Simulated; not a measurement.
# Two self-consistent states of EuGe2

An SCF can end in more than one state. Here EuGe2, derived from a known structure by exchanging atoms, is run from each state found earlier: which lies lowest, and what else changes?

Method: DFT, PBE, plane waves, PAW.

**1. The system as given**

Cell: a = 4.224 Å, b = 4.253 Å, c = 4.645 Å, α = 90.12°, β = 89.87°, γ = 59.80°. First neighbours, in Å: Ge1: 1 Ge at 2.14; Ge2: 1 Ge at 2.14; Eu3: 12 Ge at 3.12 to 3.60.

Structure file:

```
CELL_PARAMETERS angstrom
2.09872 3.66595 0.00488
-2.12709 3.68233 -0.00432
0.01018 0.00035 4.64460
ATOMIC_POSITIONS crystal
Ge 0.33907 0.39038 0.52508
Ge 0.65568 0.65463 0.48590
Eu 0.02223 0.97299 0.03605
```

The states: A, Eu3 down (collinear spin); B, no atom with a moment over 0.3 μB (no spin polarisation). Each run reads its own saved solution as saved_state.

**2. Run from state A**

Contents of input.yaml:

```yaml
crystal:
  lattice:
    - [2.098721, 3.665947, 0.004876]
    - [-2.127089, 3.682326, -0.004323]
    - [0.010175, 0.000353, 4.644596]
  atoms:
    - { symbol: Ge, position: [0.339067, 0.390384, 0.525077] }
    - { symbol: Ge, position: [0.655683, 0.654631, 0.485899] }
    - { symbol: Eu, position: [0.022228, 0.972986, 0.036051], spin: -5.0 }
kpoints:
  mp_grid: { grid: [5, 5, 4], shift: [0.5, 0.5, 0.5] }
magnetization:
  spin_polarized: true
scf:
  occupations: { method: fermi_dirac }
  lower_state_search: "off"
  max_iter: 200
hamiltonian:
  pseudopotentials: { kind: paw }
  xc: pbe
basis:
  ecutwfc: 420
  fft_grid_basis: typed
output:
  forces: true
  stress: true
  eigenvalues: true
  bader: true
  populations: true
  elf: true
  write_potential: true
  volumetric_format: npy
  dos:
    e_range: [-12, 8]
    de: 0.05
    projected: { site_lists: { Eu: [Eu], Ge: [Ge] } }
checkpoint:
  read: saved_state
```

On the command line:

```
dft run input.yaml --threads 1 --pin off --max-ram 2560MiB --backend cpu --events-out ev --progress --plain --runs-dir out
```

**4. State B: the run**

Edit input.yaml of step 2 so:

```diff
@@ -8,3 +8,3 @@
     - { symbol: Ge, position: [0.655683, 0.654631, 0.485899] }
-    - { symbol: Eu, position: [0.022228, 0.972986, 0.036051], spin: -5.0 }
+    - { symbol: Eu, position: [0.022228, 0.972986, 0.036051] }
 kpoints:
@@ -12,3 +12,3 @@
 magnetization:
-  spin_polarized: true
+  spin_polarized: false
 scf:
```

(Steps that only read results are left out.)

Before running it: what results should come out? Wanted: for each run, free energy; largest site moment; size of the net moment; gap; pressure; largest force.

The runs gave:

| state | free energy (meV/atom) | largest site moment (μB) | size of the net moment (μB/cell) | gap (eV) | pressure (GPa) | largest force (eV/Å) | SCF cycles |
| --- | --- | --- | --- | --- | --- | --- | --- |
| A | 0.0 | 6.71 | 6.85 | metal | 5.3 | 4.15 | 11 |
| B | 2192.7 | – | – | metal | 2.1 | 4.16 | 17 |

What this shows: State A wins by 2192.7 meV per atom over B. The atoms are far from rest (forces to 4.2 eV/Å), so order and character hold for this geometry alone. At the same volume their pressures differ by 3.3 GPa. Not all runs allow spin: where it is off, the gap in energy is mostly the cost of forbidding moments, not two ends of one search.

Caveats: an open f shell without a U or exact exchange, whose levels then sit too near the Fermi level; the k mesh is coarse for a cell without a gap; open f shell without moments.

Cost: of two timed runs behind this (inputs of 3 atoms), the shorter needed 55 s of wall time and the longer 84 s, on one thread of Arm Neoverse V2. The hosts were shared with other jobs. The program was a development build.
